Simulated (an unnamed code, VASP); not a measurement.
## Two plane-wave programs on LiO

The input INCAR:

```
SYSTEM = LiO
PREC = Accurate
ENCUT = 600
EDIFF = 1E-7
ISMEAR = 0
SIGMA = 0.1
LREAL = .FALSE.
LASPH = .TRUE.
NELM = 100
ALGO = Normal
ISIF = 3
LWAVE = .FALSE.
LCHARG = .FALSE.
GGA = PE
IBRION = 2
NSW = 90
EDIFFG = -0.04
```

The input KPOINTS:

```
Automatic mesh
0
G
  9 9 4
  0 0 0
```

Contents of POSCAR:

```
LiO
1.0
    2.5942284437      0.0000000000      0.0000000000
   -1.2971142218      2.2466677354      0.0000000000
    0.0000000000      0.0000000000      5.5385345826
Li O
2 2
Direct
    0.0000000000      0.0000000000      0.0000000000
    0.0000000000      0.0000000000      0.5000000000
    0.3333333333      0.6666666667      0.7500000000
    0.6666666667      0.3333333333      0.2500000000
```

Input for the unnamed code:

```yaml
crystal:
  lattice:
    - [2.5942284437, 0.0, 0.0]
    - [-1.2971142218, 2.2466677354, 0.0]
    - [0.0, 0.0, 5.5385345826]
  atoms:
    - { symbol: Li, position: [0.0, 0.0, 0.0] }
    - { symbol: Li, position: [0.0, 0.0, 0.5] }
    - { symbol: O, position: [0.3333333333, 0.6666666667, 0.75] }
    - { symbol: O, position: [0.6666666667, 0.3333333333, 0.25] }
basis:
  ecutwfc: 420
kpoints:
  mp_grid: { grid: [9, 9, 4] }
hamiltonian:
  xc: pbe
scf:
  occupations: { method: gaussian, width: 0.1 }
  lower_state_search: "off"
output:
  forces: true
  stress: true
  eigenvalues: true
relax:
  adjacent_minimum: "off"
  f_tol: 0.04
  max_steps: 70
  cell: { stress_tol: 0.4 }
```

Alike in both runs: task relaxation of cell and atoms; functional PBE; k mesh 9 × 9 × 4; occupations gaussian, width 0.1 eV; no spin polarisation.

```csv
,VASP,unnamed code
version,VASP 6.6.1,unnamed code
potentials or method,"VASP PAW PBE potentials, release 64 (Li_sv, O)","scalar-relativistic, plane waves, PAW"
plane-wave cutoff (eV),600,420
valence electrons in the cell,18,18
```

|  | VASP | unnamed code | unnamed code less VASP |
| --- | --- | --- | --- |
| gap on the k mesh at the Fermi level, each at its own relaxed structure (eV) | none | none | - |
| relaxed volume (Å³/atom) | 8.01 | 8.05 | +0.040 |
| relaxed cell length with the largest relative difference (Å) | 5.525 | 5.538 | +0.0124 |

A gap of «none» marks a metal or a gap that the smearing closes.

Caveats: the cutoff is under 1.25 times the usual one of these potentials, so pressure, stress and relaxed cells hold a basis-set (Pulay) error (VASP).

How long it took:

- unnamed code: 2.8 s of wall time on 1 thread of an Intel Xeon 6975P-C (Granite Rapids), started by `dft run input.yaml --threads 1 --pin off --max-ram 2048MiB --backend cpu --events-out ev --progress --plain --runs-dir out`.

Each run was timed once on a host shared with other jobs, which can slow it. The unnamed code's time covers its whole relaxation, of 3 steps. The unnamed code was a development build.
